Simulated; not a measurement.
**Si2Sn5: competing structures**

Computed with DFT PBE, scalar-relativistic, plane waves, PAW. All cells share a 420 eV cutoff and Γ-centred k meshes spaced at most about 0.3 Å⁻¹ (about 0.25 or finer for metals, 2π included). No spin polarisation.

Energies over the elements count from the elements' standard structures at the same level, with no fitted energy shifts. The references include grey tin.

Temperature and zero-point effects are left out. The comparison covers the computed candidates alone. For metals, differences of a few meV/atom aren't resolved.

Invented guesses were relaxed alike, and ends that match in structure were merged. ΔE counts from the first row. Coordination counts Sn atoms around Si (those within 1.25 times the shortest such distance or 1.15 times the sum of covalent radii, 1.27 where that leaves under three; a plus sign parts nearer from farther groups; the shortest distance is added where it exceeds 1.18 times the sum of covalent radii; a slash parts the counts of unlike sites). The ends were matched against large subsets of the Crystallography Open Database and the Materials Project, so a missing match doesn't prove that a structure is unreported.

```tsv
#	reached from	type and space group	atoms	Å³/atom	coordination	ΔE (meV/atom)	gap on mesh (eV)	in databases
1	random cell	I4/mmm (No. 139)	7	25.1	Si 4	0	0.00	no match
2	random cell	P4mm (No. 99)	7	25.9	Si 4+4 from 3.0 Å/8	20	0.00	no match
3	random cell	P4mm (No. 99)	7	26.8	Si 3	39	0.00	no match
4	random cell	R-3m (No. 166)	7	25.7	Si 2+6/12 from 3.3 Å	102	0.00	no match
5	random cell	P4mm (No. 99)	7	30.8	Si 5/8	104	0.00	no match
6	random cell	P6/mmm (No. 191)	7	28.6	Si 2	113	0.00	no match
```

The lowest: Space group I4/mmm (No. 139), tetragonal, a = 7.988 Å, c = 5.513 Å. Si is surrounded by 2 Si at 2.76 Å, 4 Sn at 2.88 Å and 10 Sn at 3.98–3.99 Å; Sn on a site of symmetry m2m has 2 Si at 2.88 Å, 2 Sn at 2.96 Å, 3 Sn at 3.22–3.37 Å and 2 Sn at 3.58 Å; around Sn on a site of symmetry 4/mmm lie 4 Sn at 3.37 Å, 8 Sn at 3.58 Å and 4 Si at 3.99 Å. Its energy over the elements is +0.29 eV/atom. The separate elements lie lower, so it is unstable against them. An observed structure of this formula, if there is one, may be missing.

```
Si Sn
1.0
    -3.99407    3.99407    2.75660
     3.99407   -3.99407    2.75660
     3.99407    3.99407   -2.75660
Si Sn
2 5
Direct
  0.50000 0.00000 0.50000
  0.00000 0.50000 0.50000
  0.70177 0.70177 0.40354
  0.29823 0.29823 0.59646
  0.70177 0.29823 0.00000
  0.29823 0.70177 0.00000
  0.00000 0.00000 0.00000
```

The second: Space group P4mm (No. 99), tetragonal, a = 4.620 Å, c = 8.492 Å. Around Si on its first site lie 8 Sn at 2.89–3.01 Å; Si on its second site is surrounded by 4 Sn at 2.97 Å, 4 Sn at 3.33 Å and 4 Sn at 3.75 Å; Sn on a site of symmetry 2mm has 2 Si at 3.01 Å, 6 Sn at 3.26–3.27 Å, 1 Sn at 3.66 Å and 2 Si at 3.75 Å; Sn on a second site of symmetry 2mm is surrounded by 4 Si at 2.89–2.97 Å, 6 Sn at 3.27–3.43 Å and 1 Sn at 3.66 Å; 1 more site not described. Counting Sn atoms around Si, the first has Si 4 and the second has Si 4+4 from 3.0 Å/8. Cells relaxed within their symmetry can be saddle points. Some structure types and database cells were kept out of the candidates from the start, so a known form may be missing.
